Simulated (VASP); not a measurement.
A run of VASP 6.6.1 is set up as follows.

The input POSCAR:

```
TiH2C2
1.0
   -2.9635600000     -0.0638230000      0.0191780000
   -0.7040760000      2.7819240000     -0.0155720000
    0.0323990000      0.0372240000     -5.0480320000
C H Ti
2 2 1
Direct
    0.5856140000      0.5300180000      0.8931430000
    0.9901210000      0.5320320000      0.1620150000
    0.6058910000      0.0456300000      0.6903910000
    0.0991430000      0.5483760000      0.6884750000
    0.6562290000      0.2093100000      0.4046410000
```

Contents of INCAR.step1:

```
SYSTEM = TiH2C2
PREC = Accurate ; ENCUT = 520
ISMEAR = -1 ; SIGMA = 0.1
LREAL = .False. ; LASPH = .True.
NELM = 150 ; ISPIN = 2
MAGMOM = 0 0 0 0 0 ; LMAXMIX = 4
NBANDS = 23 ; GGA = PE
ALGO = Normal ; EDIFF = 1E-4
LWAVE = .True. ; LCHARG = .False.
```

Contents of INCAR.step2:

```
SYSTEM = TiH2C2
PREC = Accurate ; ENCUT = 520
EDIFF = 1E-7 ; ISMEAR = -1
SIGMA = 0.1 ; LREAL = .False.
LASPH = .True. ; NELM = 150
ALGO = Normal ; ISIF = 2
LWAVE = .False. ; LCHARG = .True.
ISPIN = 2 ; MAGMOM = 0 0 0 0 0
LORBIT = 11 ; LMAXMIX = 4
METAGGA = R2SCAN ; LMIXTAU = .True.
LELF = .True. ; LVHAR = .True.
NBANDS = 23 ; ISTART = 1
```

Contents of KPOINTS:

```
Automatic mesh
0
Gamma
  6 6 4
  0 0 0.5
```

Potentials or basis: VASP PAW PBE potentials, release 64 (C, H, Ti_sv).

Run with:

```sh
$ cat potpaw_PBE.64/C/POTCAR potpaw_PBE.64/H/POTCAR potpaw_PBE.64/Ti_sv/POTCAR > POTCAR
$ cp INCAR.step1 INCAR
$ mpirun -np 1 vasp_std > vasp.out
$ cp INCAR.step2 INCAR
$ mpirun -np 1 vasp_std > vasp.out
```

Q: Predict the pressure.

A: -13.7 GPa.

Q: Predict the band gap on the k mesh.

A: None (metal or under the smearing width).

Q: Predict the net moment.

A: 0.00 μB per cell.

Q: Predict the largest force.

A: 4.876 eV/Å.

Stress tensor (GPa, compression positive):
```
-16.52  -9.85 -17.04
 -9.85   0.91  15.62
-17.04  15.62 -25.42
```

Caveat: the k mesh is coarse (spacing up to 0.37 Å⁻¹), so the values aren't converged; the PAW data sets were made with another functional, which shifts forces and pressure a little.

Run time: the r2SCAN single point behind this (5 atoms in its input) took 5.2 min of wall time on one MPI rank of Intel Xeon Platinum 8488C (Sapphire Rapids). The host was shared, so the time is rough.
